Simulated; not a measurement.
The calculation used DFT PBE, scalar-relativistic, plane waves, PAW. Settings: cutoff 420 eV, Γ-centred meshes spaced at most about 0.3 Å⁻¹, and about 0.25 Å⁻¹ or finer for metals (2π included), Gaussian smearing. No spin polarisation.

These are static total energies at zero pressure.

Question: Order these relaxed structures of Si₃N₂ by energy, lowest first, with the energy over the lowest of them.
A.

```cif
data_structure
_symmetry_space_group_name_H-M 'R-3m:H'
_symmetry_Int_Tables_number 166
_cell_length_a 6.0133
_cell_length_b 6.0133
_cell_length_c 6.0264
_cell_angle_alpha 90.000
_cell_angle_beta 90.000
_cell_angle_gamma 120.000
_cell_volume 188.72
loop_
_atom_site_label
_atom_site_type_symbol
_atom_site_symmetry_multiplicity
_atom_site_Wyckoff_symbol
_atom_site_fract_x
_atom_site_fract_y
_atom_site_fract_z
_atom_site_occupancy
Si1 Si 9 d 0.83333 0.16667 0.16667 1
N1 N 6 c 0.00000 0.00000 0.74074 1
```

B.

```cif
data_structure
_symmetry_space_group_name_H-M 'P-3m1'
_symmetry_Int_Tables_number 164
_cell_length_a 2.8603
_cell_length_b 2.8603
_cell_length_c 9.4398
_cell_angle_alpha 90.000
_cell_angle_beta 90.000
_cell_angle_gamma 120.000
_cell_volume 66.89
loop_
_atom_site_label
_atom_site_type_symbol
_atom_site_symmetry_multiplicity
_atom_site_Wyckoff_symbol
_atom_site_fract_x
_atom_site_fract_y
_atom_site_fract_z
_atom_site_occupancy
Si1 Si 1 a 0.00000 0.00000 0.00000 1
Si2 Si 2 d 0.33333 0.66667 0.76608 1
N1 N 2 d 0.33333 0.66667 0.29756 1
```

C.

```cif
data_structure
_symmetry_space_group_name_H-M 'P-4m2'
_symmetry_Int_Tables_number 115
_cell_length_a 2.7304
_cell_length_b 2.7304
_cell_length_c 7.2430
_cell_angle_alpha 90.000
_cell_angle_beta 90.000
_cell_angle_gamma 90.000
_cell_volume 54.00
loop_
_atom_site_label
_atom_site_type_symbol
_atom_site_symmetry_multiplicity
_atom_site_Wyckoff_symbol
_atom_site_fract_x
_atom_site_fract_y
_atom_site_fract_z
_atom_site_occupancy
Si1 Si 1 a 0.00000 0.00000 0.00000 1
Si2 Si 2 g 0.50000 0.00000 0.65772 1
N1 N 2 g 0.50000 0.00000 0.38530 1
```

Answer: B (0 meV/atom), C (412 meV/atom), A (778 meV/atom). Forms: B P-3m1; C P-4m2; A R-3m. Counting N atoms around Si (those within 1.25 times the shortest such distance or 1.15 times the sum of covalent radii; the shortest distance is added where it is long for a bond; a slash parts the counts of unlike sites): B has Si 3/6 from 3.3 Å; C has Si 4 from 3.1 Å/5; A has Si 2. All come from invented guesses. Shaken at random and relaxed again, C falls into a cell with space group I4/mmm (No. 139), 0.31 eV/atom lower, so it is a saddle point or a shallow minimum.

Weakly bound directions are ill-defined at this level, which has no dispersion term (P-3m1, P-4m2), and this can change margins and order among such cells. Cells without such a test can be saddle points. Some candidate types were left out of the draw beforehand, so a known form may be missing.
